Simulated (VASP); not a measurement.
# Si8H in VASP: a series of runs, part 2 of 3

VASP 6.6.1.

### 4 Work function, PBE

INCAR

```
PREC     = Accurate       # precision mode
ENCUT    = 520            # plane-wave cutoff, eV
EDIFF    = 1E-6           # SCF threshold, eV
ISMEAR   = 1              # smearing method
SIGMA    = 0.1            # smearing width, eV
LREAL    = False          # projectors in reciprocal space
LASPH    = True           # aspherical terms in the spheres
NELM     = 80             # most SCF steps
ALGO     = Normal         # electronic algorithm
ISIF     = 2              # what is computed and relaxed
LWAVE    = False          # write WAVECAR
LCHARG   = True           # write CHGCAR
LDIPOL   = True         
IDIPOL   = 3            
DIPOL    = 0.5 0.5 0.500
GGA      = PE             # functional
LVHAR    = True         
LVACPOTAV= True         
KPAR     = 2
```

KPOINTS

```
Automatic mesh
0
Gamma
  15 15 1
```

POSCAR

```
Si8H                                    
1.0
    3.8668983000      0.0000000000      0.0000000000
   -1.9334491000      3.3488322000      0.0000000000
    0.0000000000      0.0000000000     30.4797357100
  Si              H             
     8     1
Direct
     0.0000000000000000    0.0000000000000000    0.3576167189374000
     0.6666669999999968    0.3333330000000032    0.3825777968816091
     0.6666669999999968    0.3333330000000032    0.4601685761205288
     0.3333330000000032    0.6666669999999968    0.4860594036192795
     0.3333330000000032    0.6666669999999968    0.5639614832920321
     0.0000000000000000    0.0000000000000000    0.5893795568590001
     0.0000000000000000    0.0000000000000000    0.6676792240403648
     0.6666669999999968    0.3333330000000032    0.6882087272074483
     1.0000000000000000    0.0000000000000000    0.3082724530423439
```

Potentials or basis: VASP PAW PBE potentials, release 64 (Si, H).

Run with:

```sh
> cat potpaw_PBE.64/Si/POTCAR potpaw_PBE.64/H/POTCAR > POTCAR
> mpirun -np 2 vasp_std > vasp.out
```

OUTCAR:

```text
PREC = Accurate
   ENCUT = 520
   EDIFF = 1E-6
   ISMEAR = 1
   LREAL = False
   LASPH = True
   NELM = 80
   ISIF = 2
   GGA = PE

 ion  position               nearest neighbor table
   1  0.000  0.000  0.358-   9 1.50   2 2.36   2 2.36   2 2.36
   2  0.667  0.333  0.383-   1 2.36   1 2.36   1 2.36   3 2.36
   3  0.667  0.333  0.460-   2 2.36   4 2.37   4 2.37   4 2.37
   4  0.333  0.667  0.486-   3 2.37   3 2.37   3 2.37   5 2.37
   5  0.333  0.667  0.564-   6 2.36   6 2.36   6 2.36   4 2.37
   6  0.000  0.000  0.589-   5 2.36   5 2.36   5 2.36   7 2.39
   7  0.000  0.000  0.668-   8 2.32   8 2.32   8 2.32   6 2.39
   8  0.667  0.333  0.688-   7 2.32   7 2.32   7 2.32
   9  0.000  0.000  0.308-   1 1.50

  LATTYP: Found a hexagonal cell.
 ALAT       =     3.8668983000
 C/A-ratio  =     7.8822180842

  Lattice vectors:

 A1 = (   3.8668983000,   0.0000000000,   0.0000000000)
 A2 = (  -1.9334491000,   3.3488322000,   0.0000000000)
 A3 = (   0.0000000000,   0.0000000000,  30.4797357100)

Analysis of symmetry for initial positions (statically):
=====================================================================
 Subroutine PRICEL returns:
 Original cell was already a primitive cell.

 Routine SETGRP: Setting up the symmetry group for a
 hexagonal supercell.

 Subroutine GETGRP returns: Found  6 space group operations
 (whereof  6 operations were pure point group operations)
 out of a pool of 24 trial point group operations.

The static configuration has the point symmetry C_3v.

Analysis of symmetry for dynamics (positions and initial velocities):
=====================================================================
 Subroutine PRICEL returns:
 Original cell was already a primitive cell.

 Routine SETGRP: Setting up the symmetry group for a
 hexagonal supercell.

 Subroutine GETGRP returns: Found  6 space group operations
 (whereof  6 operations were pure point group operations)
 out of a pool of 24 trial point group operations.

The dynamic configuration has the point symmetry C_3v.

 Subroutine INISYM returns: Found  6 space group operations
 (whereof  6 operations are pure point group operations),
 and found     1 'primitive' translations

----------------------------------------------------------------------------------------

                                     Primitive cell

  volume of cell :     394.7002

  direct lattice vectors                    reciprocal lattice vectors
     3.866898300  0.000000000  0.000000000     0.258605198  0.149305775  0.000000000
    -1.933449100  3.348832200  0.000000000     0.000000000  0.298611558  0.000000000
     0.000000000  0.000000000 30.479735710     0.000000000  0.000000000  0.032808683

  length of vectors
     3.866898300  3.866898308 30.479735710     0.298611558  0.298611558  0.032808683

  position of ions in fractional coordinates (direct lattice)
     0.000000000  0.000000000  0.357616719
     0.666667000  0.333333000  0.382577797
     0.666667000  0.333333000  0.460168576
     0.333333000  0.666667000  0.486059404
     0.333333000  0.666667000  0.563961483
     0.000000000  0.000000000  0.589379557
     0.000000000  0.000000000  0.667679224
[... 70 lines left out ...]
   total plane-waves  NPLWV = 216000
   dimension x,y,z NGX =    30 NGY =   30 NGZ =  240
   dimension x,y,z NGXF=    60 NGYF=   60 NGZF=  480
   ions per type =               8   1
   NGX,Y,Z   is equivalent  to a cutoff of  12.90, 12.90, 13.09 a.u.
   NGXF,Y,Z  is equivalent  to a cutoff of  25.80, 25.80, 26.18 a.u.
 SYSTEM =  unknown system
   PREC   = accura    normal or accurate (medium, high low for compatibility)
   ISTART =      0    job   : 0-new  1-cont  2-samecut
   ICHARG =      2    charge: 1-file 2-atom 10-const
   ISPIN  =      1    spin polarized calculation?
   LNONCOLLINEAR =      F non collinear calculations
   LSORBIT =      F    spin-orbit coupling
   LASPH  =      T    aspherical Exc in radial PAW
   ENCUT  =  520.0 eV  38.22 Ry    6.18 a.u.   7.19  7.19 56.67*2*pi/ulx,y,z
   NELM   =     80;   NELMIN=  2; NELMDL= -5     # of ELM steps
   EDIFF  = 0.1E-05   stopping-criterion for ELM
   LREAL  =      F    real-space projection
   EDIFFG = 0.1E-04   stopping-criterion for IOM
   NSW    =      0    number of steps for IOM
   IBRION =     -1    ionic relax: 0-MD 1-quasi-New 2-CG
   NFREE  =      0    steps in history (QN), initial steepest desc. (CG)
   ISIF   =      2    stress and relaxation
   ISYM   =      2    0-nonsym 1-usesym 2-fastsym
   POTIM  = 0.5000    time-step for ionic-motion
   TEBEG  =    0.0;   TEEND  =   0.0 temperature during run
   PSTRESS=    0.0 pullay stress
   NELECT =      33.0000    total number of electrons
   NUPDOWN=      -1.0000    fix difference up-down
   EMIN   =  10.00;   EMAX   =-10.00  energy-range for DOS
   EFERMI =   0.00;   METHOD = LEGACY
   ISMEAR =     1;   SIGMA  =   0.10  broadening in eV -4-tet -1-fermi 0-gaus
   EFERMI_NEDOS =   21; number of points for ismear=-14 and -15
   IALGO  =     38    algorithm
   IMIX   =      4    mixing-type and parameters
     AMIX     =   0.40;   BMIX     =  1.00
     AMIX_MAG =   1.60;   BMIX_MAG =  1.00
  volume/ion in A,a.u.               =      43.86       295.95
  Fermi-wavevector in a.u.,A,eV,Ry     =   0.715853  1.352766  6.972240  0.512445
  Thomas-Fermi vector in A             =   1.804121
   LORBIT       =      0    0 simple, 1 ext, 2 COOP (PROOUT), +10 PAW based schemes
   GGA     = PE    functional components
   LHFCALC =     F    Hartree Fock is set to
   AEXX    =    0.0000 exact exchange contribution
   IVDW    =     0    specifies the selected vdW correction
   LEPSILON=     F    determine dielectric tensor
   LRPA    =     F    only Hartree local field effects (RPA)
 non-spin polarized calculation
 Methfessel and Paxton  Order N= 1 SIGMA  =   0.10
  energy-cutoff  :      520.00
  volume of cell :      394.70
 maximum number of plane-waves:     10695
 NGX is ok and might be reduce to    30
   NGX = 15   NGY = 15   NGZ =113

 dipolmoment           0.000000      0.000000     -0.052148 electrons x Angstroem

 number of electron      33.0000003 magnetization

 dipolmoment           0.000000      0.000000      0.015740 electrons x Angstroem

 Free energy of the ion-electron system (eV)
  ---------------------------------------------------
  ext. energy  EPLUGINS =         0.00000000
  ---------------------------------------------------
  free energy    TOTEN  =       -45.42164050 eV

  energy without entropy =      -45.42322208  energy(sigma->0) =      -45.42216769

 E-fermi :  -0.1719     XC(G=0):  -4.4124

 val. band max:       -0.2126057081   @ k =   0.3333   0.1333   0.0000
 cond. band min:      -0.1664416353   @ k =   0.2667   0.2000   0.0000
 fundamental gap:      0.0461640728
 Fermi energy:        -0.1718662998

 k-point     1 :       0.0000    0.0000    0.0000
  band No.  band energies     occupation
      1     -12.1075      2.00000
      2     -11.6817      2.00000
      3     -10.9984      2.00000
      4     -10.2594      2.00000
      5      -6.9188      2.00000
      6      -5.6538      2.00000
[... 565 lines left out ...]
     20       2.4567      0.00000
     21       2.8161      0.00000

 [... further k-points ...]

------------------------ aborting loop because EDIFF is reached ----------------------------------------

  FORCE on cell =-STRESS in cart. coord.  units (eV):
  Direction    XX          YY          ZZ          XY          YZ          ZX
  --------------------------------------------------------------------------------------
  -------------------------------------------------------------------------------------
  Total        0.6167829      0.6167829     -0.0310722      0.0000000      0.0000000     -0.0000000
  in kB        2.5036612      2.5036612     -0.1261292      0.0000000      0.0000000     -0.0000000
  external PRESSURE =       1.6270644 kB  Pullay stress =       0.0000000 kB

 VOLUME and BASIS-vectors are now :
 -----------------------------------------------------------------------------
  energy-cutoff  :      520.00
  volume of cell :      394.70
      direct lattice vectors                 reciprocal lattice vectors
     3.866898300  0.000000000  0.000000000     0.258605198  0.149305775  0.000000000
    -1.933449100  3.348832200  0.000000000     0.000000000  0.298611558  0.000000000
     0.000000000  0.000000000 30.479735710     0.000000000  0.000000000  0.032808683

 POSITION                                       TOTAL-FORCE (eV/Angst)
 -----------------------------------------------------------------------------------
      0.00000      0.00000     10.90006        -0.000000      0.000000      0.000475
      1.93345      1.11628     11.66087         0.000000     -0.000000      0.002228
      1.93345      1.11628     14.02582        -0.000000      0.000000     -0.002014
     -0.00000      2.23256     14.81496         0.000000     -0.000000     -0.004821
     -0.00000      2.23256     17.18940         0.000000     -0.000000      0.003953
      0.00000      0.00000     17.96413        -0.000000     -0.000000      0.009125
      0.00000      0.00000     20.35069        -0.000000      0.000000      0.001801
      1.93345      1.11628     20.97642        -0.000000      0.000000     -0.008777
      0.00000      0.00000      9.39606         0.000000     -0.000000     -0.001970
 -----------------------------------------------------------------------------------
    total drift:                               -0.000068      0.000039     -0.000005

  FREE ENERGIE OF THE ION-ELECTRON SYSTEM (eV)
  ---------------------------------------------------
  free  energy   TOTEN  =       -45.4216405012 eV

  energy  without entropy=      -45.4232220811  energy(sigma->0) =      -45.42216769

 vacuum level on the upper side and lower side of the slab         4.422         4.202
```

It took 3 min on 2 MPI ranks of Intel Xeon Platinum 8488C (Sapphire Rapids), shared host; peak memory 0.58 GiB.

What came out:

```
Free energy                     : -45.4216 eV
Largest force                   : 0.009 eV/Å
Band gap on the k mesh          : none (metal or under the smearing width)
Work function of the upper face : 4.59 eV
Work function of the lower face : 4.37 eV
```

Forces on the atoms (eV/Å):
```
Si   0.000  0.000  0.000
Si   0.000  0.000  0.002
Si   0.000  0.000 -0.002
Si   0.000  0.000 -0.005
Si   0.000  0.000  0.004
Si   0.000  0.000  0.009
Si   0.000  0.000  0.002
Si   0.000  0.000 -0.009
H    0.000  0.000 -0.002
```

### 5 Work function, PBE

INCAR is that of step 4.

KPOINTS

```
Automatic mesh
0
Gamma
  3 3 1
```

POSCAR is that of step 4.

Potentials or basis: VASP PAW PBE potentials, release 64 (Si, H).

Run with:

```sh
> cat potpaw_PBE.64/Si/POTCAR potpaw_PBE.64/H/POTCAR > POTCAR
> mpirun -np 2 vasp_std > vasp.out
```

OUTCAR:

```text
PREC = Accurate
   ENCUT = 520
   EDIFF = 1E-6
   ISMEAR = 1
   LREAL = False
   LASPH = True
   NELM = 80
   ISIF = 2
   GGA = PE

 ion  position               nearest neighbor table
   1  0.000  0.000  0.358-   9 1.50   2 2.36   2 2.36   2 2.36
   2  0.667  0.333  0.383-   1 2.36   1 2.36   1 2.36   3 2.36
   3  0.667  0.333  0.460-   2 2.36   4 2.37   4 2.37   4 2.37
   4  0.333  0.667  0.486-   3 2.37   3 2.37   3 2.37   5 2.37
   5  0.333  0.667  0.564-   6 2.36   6 2.36   6 2.36   4 2.37
   6  0.000  0.000  0.589-   5 2.36   5 2.36   5 2.36   7 2.39
   7  0.000  0.000  0.668-   8 2.32   8 2.32   8 2.32   6 2.39
   8  0.667  0.333  0.688-   7 2.32   7 2.32   7 2.32
   9  0.000  0.000  0.308-   1 1.50

  LATTYP: Found a hexagonal cell.
 ALAT       =     3.8668983000
[... 270 lines left out ...]
 -----------------------------------------------------------------------------
  energy-cutoff  :      520.00
  volume of cell :      394.70
      direct lattice vectors                 reciprocal lattice vectors
     3.866898300  0.000000000  0.000000000     0.258605198  0.149305775  0.000000000
    -1.933449100  3.348832200  0.000000000     0.000000000  0.298611558  0.000000000
     0.000000000  0.000000000 30.479735710     0.000000000  0.000000000  0.032808683

 POSITION                                       TOTAL-FORCE (eV/Angst)
 -----------------------------------------------------------------------------------
      0.00000      0.00000     10.90006         0.000000     -0.000000      0.145759
      1.93345      1.11628     11.66087        -0.000000      0.000000     -0.051170
      1.93345      1.11628     14.02582         0.000000     -0.000000      0.116168
     -0.00000      2.23256     14.81496         0.000000     -0.000000     -0.012106
     -0.00000      2.23256     17.18940        -0.000000      0.000000      0.064909
      0.00000      0.00000     17.96413         0.000000     -0.000000     -0.186222
      0.00000      0.00000     20.35069         0.000000     -0.000000      0.011923
      1.93345      1.11628     20.97642        -0.000000      0.000000     -0.101600
      0.00000      0.00000      9.39606         0.000000     -0.000000      0.012339
 -----------------------------------------------------------------------------------
    total drift:                               -0.000063      0.000036     -0.000011

  FREE ENERGIE OF THE ION-ELECTRON SYSTEM (eV)
  ---------------------------------------------------
  free  energy   TOTEN  =       -44.1818466651 eV

  energy  without entropy=      -44.1662687228  energy(sigma->0) =      -44.17665402

 vacuum level on the upper side and lower side of the slab         4.386         4.185
```

stdout:

```text
POSCAR found type information on POSCAR SiH
 POSCAR found :  2 types and       9 ions
 scaLAPACK will be used
 LDA part: xc-table for (Slater+PW92), standard interpolation
 POSCAR, INCAR and KPOINTS ok, starting setup
 FFT: planning ... GRIDC
 FFT: planning ... GRID_SOFT
 FFT: planning ... GRID
 WAVECAR not read
 entering main loop
 -----------------------------------------------------------------------------
|                                                                             |
|           W    W    AA    RRRRR   N    N  II  N    N   GGGG   !!!           |
|           W    W   A  A   R    R  NN   N  II  NN   N  G    G  !!!           |
|           W    W  A    A  R    R  N N  N  II  N N  N  G       !!!           |
|           W WW W  AAAAAA  RRRRR   N  N N  II  N  N N  G  GGG   !            |
|           WW  WW  A    A  R   R   N   NN  II  N   NN  G    G                |
|           W    W  A    A  R    R  N    N  II  N    N   GGGG   !!!           |
|                                                                             |
|     Did not find any points to average over, which means that no vacuum     |
|     field-free region was found. Please increase the size of  your cell     |
|     in the dimension of the dipole correction to obtain accurate            |
|     workfunction values.                                                    |
|                                                                             |
 -----------------------------------------------------------------------------
```

Wall time 46 s (2 MPI ranks of Intel Xeon Platinum 8488C (Sapphire Rapids), shared host); peak memory 0.48 GiB.

What came out:

```yaml
Free_energy: -44.1818 eV
Largest_force: 0.186 eV/Å
Band_gap_on_the_k_mesh: none (metal or under the smearing width)
Work_function_of_the_upper_face: 4.60 eV
Work_function_of_the_lower_face: 4.40 eV
```

Forces in eV/Å, atoms in the order of the input:
```
Si   0.000  0.000  0.146
Si   0.000  0.000 -0.051
Si   0.000  0.000  0.116
Si   0.000  0.000 -0.012
Si   0.000  0.000  0.065
Si   0.000  0.000 -0.186
Si   0.000  0.000  0.012
Si   0.000  0.000 -0.102
H    0.000  0.000  0.012
```

Levels at points of the mesh, in eV from the Fermi level:
```
           k point  band 14  band 15  band 16  band 17  band 18  band 19
(0.00, 0.00, 0.00)    -0.65    -0.26    -0.26     0.48     1.42     1.70
```

Caveat: the k mesh is coarse (spacing up to 0.63 Å⁻¹), so the values aren't converged.

[end of part 2 of 3]
